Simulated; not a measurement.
# LiF: a single-point run

The task is a single-point run on LiF. The structure is shown as the input types it.

Computed with an electronic-structure code (density functional or hybrid calculation with the settings of its input, plane waves (as first typed), unless a step's input says otherwise).

3 further runs of the same task are left out: 3 that didn't finish.

## (1) Starting point

Symmetry: Fm-3m, No. 225, cubic system. The conventional cell has a = 3.990 Å, b = 3.990 Å, c = 3.990 Å, α = 90.00°, β = 90.00°, γ = 90.00°. Around Li (site symmetry m-3m) lie 6 F at 1.99 Å. Around F (site symmetry m-3m) lie 6 Li at 1.99 Å.

Coordinates:

```cif
data_structure
_symmetry_space_group_name_H-M 'P 1'
_symmetry_Int_Tables_number 1
_cell_length_a 2.8212
_cell_length_b 2.8212
_cell_length_c 2.8212
_cell_angle_alpha 60.000
_cell_angle_beta 60.000
_cell_angle_gamma 60.000
_cell_volume 15.88
loop_
_atom_site_label
_atom_site_type_symbol
_atom_site_fract_x
_atom_site_fract_y
_atom_site_fract_z
_atom_site_occupancy
Li1 Li 0.00000 0.00000 0.00000 1
F1 F 0.50000 0.50000 0.50000 1
```

## (2) The calculation

The input, input.yaml:

```yaml
crystal:
  lattice:
    - [0.0, 1.9948717434, 1.9948717434]
    - [1.9948717434, 0.0, 1.9948717434]
    - [1.9948717434, 1.9948717434, 0.0]
  atoms:
    - { symbol: Li, position: [0.0, 0.0, 0.0] }
    - { symbol: F, position: [0.5, 0.5, 0.5] }
kpoints:
  mp_grid: { grid: [8, 8, 8] }
hamiltonian:
  xc: pbesol
scf:
  occupations: { method: fixed }
  n_extra_bands: 4
  convergence: { dr2_threshold: 1.0 }
  max_iter: 99
output:
  forces: true
  stress: true
  eigenvalues: true
```

Started as:

```bash
dft run input.yaml --threads 4 --pin off --max-ram 3686MiB --backend cpu --events-out ev --progress --plain --runs-dir out
```

What happens when this is run?

The run converged and reported no error, with warnings (force scf threshold loose, stress scf threshold loose). Its log warns: «scf.convergence.dr2_threshold = 1e0 eV is looser than this run's default, which is 1e-7 eV or tighter. The error in the forces grows as the threshold's square root ...»

The threshold asked is loose, but the program put off the close and ended at dr2 = 5.2e-9, so little accuracy was lost here.

To check: delete scf.convergence.dr2_threshold (the default then holds).

Two timed runs behind this (inputs of 2 atoms) took 1.2 s of wall time each, on 4 threads (processor not recorded). Of these: PBEsol single point, 1.2 s. The program was a development build.
